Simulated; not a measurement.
System: ZnO (zinc blende type), 2 atoms in the cell.

```xyz
2
Lattice="0.0000 2.3100 2.3100 2.3100 0.0000 2.3100 2.3100 2.3100 0.0000" Properties=species:S:1:pos:R:3 pbc="T T T"
Zn    0.0000    0.0000    0.0000
O     1.1550    1.1550    1.1550
```

All numbers below come from HSE06, plane waves, PAW datasets (generated soft set 1) in a development build.

Cutoff 420 eV; exchange singularity: regularized; k-mesh 2×2×2 Γ-centred; Fermi–Dirac smearing of 0.02 eV; no spin polarisation.

**Question.** How large is the gap on this mesh, is it direct, and where do the band edges lie (fractions of the reciprocal vectors of this cell)?

**Answer.** 2.42 eV, direct at (0.000, 0.000, 0.000).

**Question.** List the levels near the gap at (0.000, 0.000, 0.000), (0.000, 0.000, -0.500), (0.000, -0.500, -0.500), in eV from the top of the valence band (v1 is the highest filled band, c1 the lowest empty one).

**Answer.** 
```
                      k     v4     v3     v2     v1    c1     c2     c3
  (0.000, 0.000, 0.000)  -5.91   0.00   0.00   0.00  2.42  15.23  15.23
 (0.000, 0.000, -0.500)  -5.84  -5.07  -0.79  -0.79  7.29   9.87  14.87
(0.000, -0.500, -0.500)  -5.78  -3.70  -2.20  -2.20  6.84  10.91  13.15
```

The k-mesh is coarse, so these values belong to this mesh and can lie far from the converged ones. This cubic structure is a model: it isn't the usual form of the substance at ambient conditions, and such phases are metastable or hypothetical.
